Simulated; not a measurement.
**SrCrO3 single point**

input.yaml

```yaml
crystal:
  lattice:
    - [3.858852, 0.0, 0.0]
    - [0.0, 3.858852, 0.0]
    - [0.0, 0.0, 3.858852]
  atoms:
    - { symbol: Cr, position: [0.5, 0.5, 0.5] }
    - { symbol: O, position: [0.5, 0.5, 0.0] }
    - { symbol: O, position: [0.0, 0.5, 0.5] }
    - { symbol: O, position: [0.5, 0.0, 0.5] }
    - { symbol: Sr, position: [0.0, 0.0, 0.0] }
  symmetry: { tolerance: 0.0003 }
kpoints:
  mp_grid: { grid: [9, 9, 9], shift: [0, 0, 0] }
  band_path:
    path:
      - [0.0, 0.0, 0.0]
      - [0.0, 0.5, 0.0]
      - [0.5, 0.5, 0.0]
      - [0.0, 0.0, 0.0]
      - [0.5, 0.5, 0.5]
      - [0.0, 0.5, 0.0]
      - [0.5, 0.5, 0.5]
      - [0.5, 0.5, 0.0]
    npoints: 8
magnetization:
  spin_polarized: false
scf:
  occupations: { method: cold, width: 0.0564 }
  lower_state_search: "off"
  max_iter: 200
hamiltonian:
  pseudopotentials: { kind: paw }
  xc: pbe
basis:
  ecutwfc: 420
  fft_grid_basis: typed
output:
  forces: true
  stress: true
  eigenvalues: true
  bader: true
  populations: true
  elf: true
  write_potential: true
  volumetric_format: npy
  dos:
    e_range: [-12, 8]
    de: 0.05
    projected: { site_lists: { Cr: [Cr], O: [O], Sr: [Sr] } }
checkpoint:
  read: saved_state
```

The saved state is an earlier solution for the same cell, perhaps on another mesh. 

Parts of the output:

```
Pseudopotentials: kind: paw
Pseudopotential: Cr, paw, valence charge 14, recommended cutoff 420 eV (normal), Cr.paw
Pseudopotential: O, paw, valence charge 6, recommended cutoff 420 eV (normal), O.paw
Pseudopotential: Sr, paw, valence charge 10, recommended cutoff 420 eV (normal), Sr.paw
Functional definition: PBE
  exchange = pbe_x(kappa = kappa, mu = beta*pi^2/3)
  correlation = pbe_c(beta = beta)
Crystal: 5 atoms, lattice volume = 57.461 Å³
Basis set: ecut = 420 eV, 1141 PW (Γ), exchange–correlation on 54×54×54 points (8 copies of the dense FFT grid, shifted against one another)
Bands: 26, of which v1, the nominal top of the filled ones, is band 21 counted from 1 (20 counted from 0)
Symmetry: 48 space group operations
Space group: Pm-3m (ITA 221), of the structure as read, at distance tolerance 1.2e-3 Å
k-points: 35 of 729
Initial density: read from a saved state, or passed on in memory by an earlier SCF of this step, an earlier step, the calling program or the single point that the run made first
Functional: x = pbe(κ = 0.804, μ = 0.2195), c = pbe(β = 0.0667)
SCF iter   1: F=—  Δρ=1.88e-3  dr2=1.85e-3
SCF iter   2: F=—  S|Δr|=    0.00e0  Δρ=9.43e-4  dr2=5.49e-4
SCF iter   3: F=—  S|Δr|=    0.00e0  Δρ=1.95e-4  dr2=2.89e-5
SCF iter   4: F=—  S|Δr|=    0.00e0  Δρ=7.84e-5  dr2=6.47e-6
SCF iter   5: F=—  S|Δr|=    0.00e0  Δρ=3.20e-5  dr2=6.86e-7
SCF iter   6: F=-8628.4966 eV  S|Δr|=    0.00e0  Δρ=7.96e-6  dr2=3.77e-8
Free energy (F): -8628.4966 eV
Harris-Foulkes:  -8628.4966 eV  (|F-HF|=1.75e-9)
Internal energy: -8628.4920 eV  (E = F + TS)
E sigma→0 (E₀):  -8628.4951 eV
Entropy (-TS):   -0.0047 eV (-0.931 meV/atom)
Fermi energy:    11.8644 eV
--- Forces (eV/Å), atoms counted from 1 ---
  atom   1  Cr     0.0000     0.0000     0.0000
  atom   2  O      0.0000     0.0000     0.0000
  atom   3  O      0.0000     0.0000     0.0000
  atom   4  O      0.0000     0.0000     0.0000
  atom   5  Sr     0.0000     0.0000     0.0000
--- Stress (GPa, compression-positive) ---
       -5.8306       0.0000       0.0000
        0.0000      -5.8306       0.0000
        0.0000       0.0000      -5.8306
  P = ⅓ Tr σ = -5.8306 GPa (-58.306 kbar)
--- Löwdin populations: 5 sites ---
  site symbol       q [e]
     0     Cr     12.9888
     1      O      6.8168
     2      O      6.8168
     3      O      6.8168
     4     Sr      8.2373
  spilling = 0.0077 (of n_electrons = 42.0000)
--- Bader charges: 5 sites ---
  site symbol  charge [e]  shift [e]
     0     Cr      1.8895     0.0033
     1      O     -1.1634     0.0011
     2      O     -1.1634     0.0011
     3      O     -1.1634     0.0011
     4     Sr      1.6008     0.0000
```

Absolute energies hang on the potentials; compare differences alone.

Origin: a known structure type with other elements, at an estimated volume, so it need not be a known compound. Caveats: no spin polarisation, so a magnetic state may lie lower.

The run behind this (5 atoms in its input) took 23 s (wall time) on one thread (processor not recorded). The program was a development build.
